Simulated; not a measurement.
All numbers below come from DFT PBE, scalar-relativistic, plane waves, PAW. Cutoff 420 eV, Γ-centred meshes of about 0.25 Å⁻¹ or finer for metals and 0.3 Å⁻¹ for insulators (2π included), Gaussian smearing. No spin polarisation.

A search over trial structures of AlN gave this relaxed cell.

```
Al N
1.0
     0.00000    2.20162    2.20162
     2.20162    0.00000    2.20162
     2.20162    2.20162    0.00000
Al N
1 1
Direct
  0.00000 0.00000 0.00000
  0.25000 0.25000 0.25000
```

Q: Is it a true minimum?

A: As far as tested, yes. The phonons on a 4×4×4 q mesh of the computed 2-atom cell show no imaginary mode. After random moves of the atoms it relaxes back. The optical modes at Γ lie at 635 cm⁻¹ without the long-range field that lifts LO modes in polar insulators, and the highest mode on the mesh lies at 815 cm⁻¹. The cell is of the zinc blende type. Around Al lie 4 N at 1.91 Å; around N lie 4 Al at 1.91 Å.

Wall time of the runs, where recorded: PBE cell relaxation (2 atoms), 5 s on one thread; PBE phonon run, 73 s on 3 threads. They ran on Arm Neoverse V1. This isn't a like-for-like benchmark. The hosts were shared, so the times are rough. The program was a development build.
